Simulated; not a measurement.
# LaGaS3 in R-3c, a phase reached by a soft mode: following an unstable mode, part 2 of 3

Which phase does LaGaS3 in R-3c, a phase reached by a soft mode fall into along its unstable mode, and how much energy does it gain?

DFT PBEsol, scalar-relativistic, plane waves, PAW; PAW set soft_1.

So far. Step 4 (The mode frozen in, largest atomic shift 0.14 Å): The run ends at a pressure of 0.25 GPa, with forces up to 0.022 eV/Å.

The structure was built from a prototype and need not be the compound's stable phase.

## Step 5: Energy along the mode, all amplitudes (two of the runs are shown above)

An imaginary frequency means negative curvature, so the energy should fall and then rise again as anharmonic terms take over.

Numbers from this step:

```
depth at the lowest point sampled  : 0.437 meV/atom
largest atomic shift at that point : 0.14 Å
```

Table of energy from the parent by largest atomic shift:

```csv
largest atomic shift (Å),energy from the parent (meV/atom)
0.000,0
0.040,-0.073
0.080,-0.252
0.140,-0.437
0.220,0.665
0.320,7.93
```

Displacement at unit largest shift by atom:

```csv
atom,x (Å),y (Å),z (Å),size
La1,-0.07,-0.13,0.00,0.15
La2,-0.07,-0.13,0.00,0.15
Ga3,-0.01,-0.20,0.00,0.20
Ga4,-0.17,-0.10,0.00,0.20
S5,-0.03,-0.06,0.00,0.06
S6,-0.03,-0.06,0.00,0.06
S7,-0.03,0.65,-0.76,1.00
S8,-0.03,0.65,-0.76,1.00
S9,0.58,0.30,0.76,1.00
S10,0.58,0.30,0.76,1.00
```

The lowest of the steps tried is at 0.14 Å, 0.437 meV/atom below the parent; the bottom of the well need not coincide with a step.

## Step 6: Relaxation from the frozen mode

Starting from the lowest point found, all atoms and the cell are let go, so that strain and other modes of the same symmetry can join in.

The input, input.yaml:

```yaml
crystal:
  lattice:
    - [3.4251140908, 1.9774905423, 5.056606617]
    - [-3.4251140908, 1.9774905423, 5.056606617]
    - [0.0, -3.9549810846, 5.056606617]
  atoms:
    - { symbol: La, position: [0.2469187392, 0.25, 0.2530812608] }
    - { symbol: La, position: [0.7469187392, 0.75, 0.7530812608] }
    - { symbol: Ga, position: [0.4975348796, 0.4978547922, 0.5046103282] }
    - { symbol: Ga, position: [-0.0046103282, 0.0021452078, 0.0024651204] }
    - { symbol: S, position: [0.8369002252, 0.25, 0.6630997748] }
    - { symbol: S, position: [0.1604997366, 0.75, 0.3395002634] }
    - { symbol: S, position: [0.3382043038, 0.1631038343, 0.7276602244] }
    - { symbol: S, position: [0.6618038152, 0.8395043229, 0.2276602244] }
    - { symbol: S, position: [0.7723397756, 0.3368961657, 0.1617956962] }
    - { symbol: S, position: [0.2723397756, 0.6604956771, 0.8381961848] }
kpoints:
  mp_grid: { grid: [6, 6, 6] }
hamiltonian:
  xc: pbesol
  pseudopotentials: { kind: paw, paw: { folder: soft_1 }, xc_functional: pbe }
scf:
  occupations: { method: fixed }
output:
  forces: true
  stress: true
  eigenvalues: true
relax:
  adjacent_minimum: "off"
  f_tol: 0.002
  max_steps: 120
  cell: { stress_tol: 0.03 }
```

Command:

```bash
dft run input.yaml --threads 8 --pin off --max-ram 16384MiB --backend cpu --events-out ev --progress --plain --runs-dir out
```

Numbers of over 12 decimals in the logs are rounded to 6 here.

The log of the run:

```text
[...]
Crystal: 10 atoms, lattice volume = 205.494 Å³
Basis set: ecut = 420 eV, 4043 PW (Γ), exchange–correlation on 90×90×90 points (8 copies of the dense FFT grid, shifted against one another)
Bands: 52, of which v1, the nominal top of the filled ones, is band 42 counted from 1 (41 counted from 0)
Symmetry: 2 space group operations
[...]
k-points: 68 of 216 (time reversal used)
[...]
SCF iter   1: F=—  HF=-25133.836720 eV  |F-HF|=—  |Δ(HF+E_count)|=         —  Δρ=4.77e-2  dr2=9.22e0  ethr=3.10e-3  ⟨swp⟩=5.6  Hψ=13706  notcnv=0  defer=91
[...]
SCF iter   9: F=-25131.922488 eV  HF=-25131.922488 eV  |F-HF|=1.46e-8  |Δ(HF+E_count)|=   1.94e-8  Δρ=4.17e-6  dr2=4.57e-8  ethr=1.19e-10  ⟨swp⟩=19.0  Hψ=28828  notcnv=0
SCF 1 converged in 9 iterations: F = -25131.922488 eV  dr2 = 4.57e-8
[...]
relax step   1: F+E_penalty+E_count = -25131.92248840 eV  Δ(F+E_penalty+E_count) = +0.000e0 eV  max|allowed force component| = 1.894e-2 eV/Å  Δτ_max = 0.0000 Å  P = +0.246 GPa  Ω = 205.494 Å³  (9 SCF iters, dr2 threshold 1.00e-7 eV, accepted)
Crystal: 10 atoms, lattice volume = 206.437 Å³
Basis set: ecut = 420 eV, 4057 PW (Γ), exchange–correlation on 90×90×90 points (8 copies of the dense FFT grid, shifted against one another)
[...]
iter 1 solved again at ethr=2.73e-6 eV; its pass at ethr=3.10e-3 eV (dr2=2.29e-3 eV) is discarded
[...]
SCF iter   5: F=-25131.924098 eV  HF=-25131.924098 eV  |F-HF|=4.31e-7  |Δ(HF+E_count)|=   5.85e-8  Δρ=1.21e-5  dr2=2.73e-7  ethr=6.76e-10  ⟨swp⟩=21.1  Hψ=29946  notcnv=0
SCF 2 converged in 5 iterations: F = -25131.924098 eV  dr2 = 2.73e-7
[...]
relax step   2: F+E_penalty+E_count = -25131.92409771 eV  Δ(F+E_penalty+E_count) = -1.609e-3 eV  max|allowed force component| = 4.831e-2 eV/Å  Δτ_max = 0.0133 Å  P = -0.121 GPa  Ω = 206.437 Å³  energy of the carried Pulay correction = -1.538e-4 eV  (5 SCF iters, dr2 threshold 5.67e-7 eV, accepted)
Crystal: 10 atoms, lattice volume = 206.351 Å³
Basis set: ecut = 420 eV, 4061 PW (Γ), exchange–correlation on 90×90×90 points (8 copies of the dense FFT grid, shifted against one another)
[...]
SCF iter   5: F=-25131.925130 eV  HF=-25131.925130 eV  |F-HF|=2.65e-8  |Δ(HF+E_count)|=   9.96e-8  Δρ=4.35e-6  dr2=3.39e-8  ethr=1.74e-10  ⟨swp⟩=19.2  Hψ=28471  notcnv=0
SCF 3 converged in 5 iterations: F = -25131.925130 eV  dr2 = 3.39e-8
relax step   3: F+E_penalty+E_count = -25131.92513013 eV  Δ(F+E_penalty+E_count) = -1.032e-3 eV  max|allowed force component| = 4.775e-2 eV/Å  Δτ_max = 0.0073 Å  P = -0.069 GPa  Ω = 206.351 Å³  energy of the carried Pulay correction = -1.398e-4 eV  (5 SCF iters, dr2 threshold 1.46e-7 eV, accepted)
[... from here on, the SCF cycles and remarks between the steps are left out ...]
relax step   4: F+E_penalty+E_count = -25131.92759409 eV  Δ(F+E_penalty+E_count) = -2.464e-3 eV  max|allowed force component| = 4.694e-2 eV/Å  Δτ_max = 0.0266 Å  P = +0.058 GPa  Ω = 206.184 Å³  energy of the carried Pulay correction = -1.126e-4 eV  (6 SCF iters, dr2 threshold 1.43e-7 eV, accepted)
relax step   5: F+E_penalty+E_count = -25131.93094789 eV  Δ(F+E_penalty+E_count) = -3.354e-3 eV  max|allowed force component| = 9.668e-2 eV/Å  Δτ_max = 0.0602 Å  P = +0.230 GPa  Ω = 206.154 Å³  energy of the carried Pulay correction = -1.077e-4 eV  (7 SCF iters, dr2 threshold 1.38e-7 eV, accepted)
relax step   6: F+E_penalty+E_count = -25131.93307060 eV  Δ(F+E_penalty+E_count) = -2.123e-3 eV  max|allowed force component| = 6.130e-2 eV/Å  Δτ_max = 0.0213 Å  P = +0.178 GPa  Ω = 206.457 Å³  energy of the carried Pulay correction = -1.571e-4 eV  (5 SCF iters, dr2 threshold 6.11e-7 eV, accepted)
relax step   7: F+E_penalty+E_count = -25131.93520653 eV  Δ(F+E_penalty+E_count) = -2.136e-3 eV  max|allowed force component| = 1.837e-2 eV/Å  Δτ_max = 0.0185 Å  P = -0.045 GPa  Ω = 207.142 Å³  energy of the carried Pulay correction = -2.684e-4 eV  (5 SCF iters, dr2 threshold 3.92e-7 eV, accepted)
relax step   8: F+E_penalty+E_count = -25131.93544685 eV  Δ(F+E_penalty+E_count) = -2.403e-4 eV  max|allowed force component| = 9.801e-3 eV/Å  Δτ_max = 0.0057 Å  P = +0.007 GPa  Ω = 207.115 Å³  energy of the carried Pulay correction = -2.640e-4 eV  (6 SCF iters, dr2 threshold 2.80e-8 eV, accepted)
relax step   9: F+E_penalty+E_count = -25131.93534061 eV  Δ(F+E_penalty+E_count) = +1.062e-4 eV  max|allowed force component| = 2.777e-2 eV/Å  Δτ_max = 0.0321 Å  P = -0.027 GPa  Ω = 207.469 Å³  energy of the carried Pulay correction = -3.213e-4 eV  (8 SCF iters, dr2 threshold 6.00e-9 eV, rejected (line search))
relax step  10: F+E_penalty+E_count = -25131.93577589 eV  Δ(F+E_penalty+E_count) = -3.290e-4 eV  max|allowed force component| = 8.141e-3 eV/Å  Δτ_max = 0.0159 Å  P = +0.005 GPa  Ω = 207.204 Å³  energy of the carried Pulay correction = -2.785e-4 eV  (9 SCF iters, accepted)
relax step  11: F+E_penalty+E_count = -25131.93588196 eV  Δ(F+E_penalty+E_count) = -1.061e-4 eV  max|allowed force component| = 3.653e-3 eV/Å  Δτ_max = 0.0140 Å  P = +0.005 GPa  Ω = 207.265 Å³  energy of the carried Pulay correction = -2.883e-4 eV  (7 SCF iters, dr2 threshold 4.14e-9 eV, accepted)
relax step  12: F+E_penalty+E_count = -25131.93588171 eV  Δ(F+E_penalty+E_count) = +2.522e-7 eV  max|allowed force component| = 5.590e-3 eV/Å  Δτ_max = 0.0017 Å  P = +0.001 GPa  Ω = 207.298 Å³  energy of the carried Pulay correction = -2.937e-4 eV  (7 SCF iters, dr2 threshold 8.34e-10 eV, accepted)
relax step  13: F+E_penalty+E_count = -25131.93588805 eV  Δ(F+E_penalty+E_count) = -6.346e-6 eV  max|allowed force component| = 1.272e-3 eV/Å  Δτ_max = 0.0008 Å  P = +0.001 GPa  Ω = 207.294 Å³  energy of the carried Pulay correction = -2.931e-4 eV  (6 SCF iters, dr2 threshold 1.95e-9 eV, accepted)
[...]
SCF iter   6: F=-25131.936247 eV  HF=-25131.936247 eV  |F-HF|=7.28e-12  |Δ(HF+E_count)|=  2.11e-10  Δρ=9.70e-8  dr2=7.29e-12  ethr=1.00e-12  ⟨swp⟩=18.8  Hψ=23931  notcnv=0
SCF 14 converged in 6 iterations: F = -25131.936247 eV  dr2 = 7.29e-12
relax step  14: F+E_penalty+E_count = -25131.93624730 eV  Δ(F+E_penalty+E_count) = -3.593e-4 eV  max|allowed force component| = 1.203e-3 eV/Å  Δτ_max = 0.0000 Å  P = +0.001 GPa  Ω = 207.294 Å³  stress off target by 7.00e-3 GPa  SCF on the basis re-selected at this cell (its energy is not comparable with the rows above)  (6 SCF iters)
basis re-selected at this cell: Δ(F+E_penalty+E_count) = -3.593e-4 eV, ΔP = +0.001 GPa vs the last step (what re-selecting the basis moved, of the pressure what is left beyond the Pulay correction that the steps carried, after the strain that the cell walked since its last selection, with what the two solves' SCF thresholds leave and, on support functions, any second-order correction that the steps lacked; it is no m [...]
SCF converged after 6 iterations
Free energy (F): -25131.936247 eV
[...]
Internal energy: -25131.936247 eV  (E = F + TS)
E sigma→0 (E₀):  -25131.936247 eV
Fermi energy:    8.940349 eV
[...]
--- Forces (eV/Å), atoms counted from 1 ---
  atom   1  La    -0.00017703    -0.00030662     0.00000000
  atom   2  La     0.00066420     0.00115043     0.00000000
  atom   3  Ga     0.00026874    -0.00016876     0.00091548
  atom   4  Ga    -0.00028053     0.00014836    -0.00091548
  atom   5  S      0.00022729     0.00039368     0.00000000
  atom   6  S     -0.00025937    -0.00044924     0.00000000
  atom   7  S     -0.00120266     0.00022204     0.00027053
  atom   8  S     -0.00067312     0.00034897     0.00061153
  atom   9  S      0.00079362    -0.00093052    -0.00027053
  atom  10  S      0.00063878    -0.00040845    -0.00061153
  max |Σ_I F_I| component: 1.10e-7 eV/Å
--- Stress (GPa, compression-positive) ---
        0.001956      -0.001835       0.003652
       -0.001835      -0.000162      -0.002108
        0.003652      -0.002108       0.002544
  P = ⅓ Tr σ = 0.0014 GPa (0.014 kbar)
--- Band table (eV; the first three rows and the last of 68) ---
  k-point 0: bands = [... 38 lower, 8.1006, 8.4890, 8.5149, 8.9403, 9.7160, 11.1819, 11.2939, 11.3947, ... 6 higher]
  k-point 1: bands = [... 38 lower, 8.0738, 8.3075, 8.4417, 8.8269, 9.7973, 11.2108, 11.3014, 11.3858, ... 6 higher]
  k-point 2: bands = [... 38 lower, 7.9060, 8.0531, 8.4318, 8.7260, 10.0820, 11.1262, 11.3082, 11.3684, ... 6 higher]
  k-point 67: bands = [... 38 lower, 7.4564, 7.4685, 7.6091, 7.6890, 10.5727, 10.7419, 11.4360, 11.4472, ... 6 higher]
--- Relaxed structure (13 steps of the walk, 12 accepted, 1 SCFs on fresh bases) ---
  F+E_penalty+E_count = -25131.93624730 eV   max|allowed force component| = 1.203e-3 eV/Å   (the final SCF, on the basis selected at the relaxed cell)
  cell:  # Å, volume = 207.2942 Å³
    - [3.511840, 1.967400, 5.129642]
    - [-3.314855, 1.913833, 5.017162]
    - [0.052102, -4.025042, 5.129642]
  atoms:
    - { symbol: La, position: [0.234356, 0.250000, 0.265644] }
    - { symbol: La, position: [0.749853, 0.750000, 0.750147] }
    - { symbol: Ga, position: [0.495617, 0.499789, 0.504935] }
    - { symbol: Ga, position: [-0.00493519, 0.000211457, 0.00438319] }
    - { symbol: S, position: [0.828154, 0.250000, 0.671846] }
    - { symbol: S, position: [0.160579, 0.75, 0.339421] }
    - { symbol: S, position: [0.343160, 0.164770, 0.704727] }
    - { symbol: S, position: [0.656528, 0.839903, 0.229735] }
    - { symbol: S, position: [0.795273, 0.335230, 0.156840] }
    - { symbol: S, position: [0.270265, 0.660097, 0.843472] }
```

Wall time 3.1 min (8 threads of Arm Neoverse V1, shared host); peak memory 1.1 GiB.

The steps of the relaxation:

```csv
step,energy less that of the first step (eV),largest force component (eV/Å),pressure (GPa),volume (Å³)
1,0.0000,0.0189,0.25,205.49
2,-0.0016,0.0483,-0.12,206.44
3,-0.0026,0.0478,-0.07,206.35
4,-0.0051,0.0469,0.06,206.18
5,-0.0085,0.0967,0.23,206.15
6,-0.0106,0.0613,0.18,206.46
7,-0.0127,0.0184,-0.05,207.14
8,-0.0130,0.0098,0.01,207.12
9,-0.0129,0.0278,-0.03,207.47
10,-0.0133,0.0081,0.01,207.20
11,-0.0134,0.0037,0.00,207.26
12,-0.0134,0.0056,0.00,207.30
13,-0.0134,0.0013,0.00,207.29
14*,-0.0138,0.0012,0.00,207.29
```

Relaxation steps marked * repeat the geometry before them on a plane-wave basis chosen anew for their cell, so energy and pressure can jump there. Relaxation step 9 was tried and not accepted.

The run keeps the 2 symmetry operations that it works with, so distortions that break them were not tested.

```csv
cell as run,before,after,change
a (Å),6.420,6.520,+1.6 %
b (Å),6.420,6.311,-1.7 %
c (Å),6.420,6.520,+1.6 %
α (°),64.49,64.28,-0.3 %
β (°),64.49,64.09,-0.6 %
γ (°),64.49,64.28,-0.3 %
volume (Å³/atom),20.55,20.73,+0.9 %
```

The atoms that moved most (Å, as changes of fractional coordinates times the final cell):

```csv
atom,dx,dy,dz,length
S7,0.011,0.105,-0.084,0.135
S9,0.086,0.062,0.084,0.135
La1,-0.043,-0.075,0.000,0.087
S5,-0.030,-0.052,0.000,0.061
S8,-0.020,-0.018,-0.014,0.030
S10,-0.006,-0.026,0.014,0.030
La2,0.010,0.018,0.000,0.020
Ga4,0.005,-0.012,-0.002,0.013
```

Numbers from this step:

```yaml
pressure: 0.001446 GPa
gap_on_the_k_mesh: 0.7756 eV
volume_per_atom: 20.73 Å³
```

The distorted start has space group C2; the relaxation ends in C2.

## Step 7: The new phase in its own primitive cell

The relaxed structure is symmetrised, reduced to its primitive cell and relaxed tightly, as its phonons need.

The input, input.yaml:

```yaml
crystal:
  lattice:
    - [5.5269446139, -3.459738021, 0.0]
    - [5.5269446139, 3.459738021, 0.0]
    - [-3.2314919071, 0.0, 5.4203685417]
  atoms:
    - { symbol: La, position: [0.234356279, 0.765643721, 0.0] }
    - { symbol: La, position: [0.7498534366, 0.2501465634, 0.5] }
    - { symbol: Ga, position: [0.9950648075, 0.5043831867, 0.2497885428] }
    - { symbol: Ga, position: [0.4956168133, 0.0049351925, 0.7502114572] }
    - { symbol: S, position: [0.8281537933, 0.1718462067, 0.0] }
    - { symbol: S, position: [0.160579013, 0.839420987, 0.5] }
    - { symbol: S, position: [0.7952728014, 0.6568402809, 0.9147695452] }
    - { symbol: S, position: [0.270265382, 0.3434723833, 0.5899034029] }
    - { symbol: S, position: [0.3431597191, 0.2047271986, 0.0852304548] }
    - { symbol: S, position: [0.6565276167, 0.729734618, 0.4100965971] }
kpoints:
  mp_grid: { grid: [4, 4, 4] }
hamiltonian:
  xc: pbesol
  pseudopotentials: { kind: paw, paw: { folder: soft_1 }, xc_functional: pbe }
scf:
  occupations: { method: fixed }
output:
  forces: true
  stress: true
  eigenvalues: true
relax:
  adjacent_minimum: "off"
  f_tol: 0.001
  max_steps: 60
  cell: { stress_tol: 0.01 }
```

The log of the run:

```text
[...]
Crystal: 10 atoms, lattice volume = 207.294 Å³
Basis set: ecut = 420 eV, 4063 PW (Γ), exchange–correlation on 90×90×90 points (8 copies of the dense FFT grid, shifted against one another)
Bands: 52, of which v1, the nominal top of the filled ones, is band 42 counted from 1 (41 counted from 0)
Symmetry: 2 space group operations
[...]
k-points: 24 of 64 (time reversal used)
[...]
- { symbol: Ga, position: [0.994948, 0.504449, 0.249770] }
    - { symbol: Ga, position: [0.495551, 0.0050524, 0.750230] }
    - { symbol: S, position: [0.828022, 0.171978, 0] }
    - { symbol: S, position: [0.160449, 0.839551, 0.500000] }
    - { symbol: S, position: [0.795524, 0.656926, 0.914791] }
    - { symbol: S, position: [0.270968, 0.343557, 0.589986] }
    - { symbol: S, position: [0.343074, 0.204476, 0.085209] }
    - { symbol: S, position: [0.656443, 0.729032, 0.410014] }
[key lines of the parts left out:]
SCF converged after 6 iterations
Free energy (F): -25131.933816 eV
Fermi energy:    8.935500 eV
P = ⅓ Tr σ = -0.0005 GPa (-0.005 kbar)
```

Wall time 33 s (8 threads); peak memory 0.9 GiB; 4 min of CPU time.

Little changed from the start: no atom moved by 0.005 Å and no cell edge by 0.1 %.

This step gave:

```
pressure           : -4.92e-4 GPa
gap on the k-mesh  : 0.7813 eV
direct gap on mesh : 0.7813 eV
```

The largest force component left is 0.86 meV/Å and the pressure is 0.000 GPa, within the tolerances set. The cell now holds 20.73 Å³/atom.

[end of part 2 of 3]

[Logs are printed without paths, hosts, clocks, repeated set-up lines and the standing remarks that a program may print on its own settings, such as how far it seeks lower states.]

[Hosts, paths, dates, database ids (printed as entryN), source tags and the programs' standing remarks are cut or masked in the printed files.]
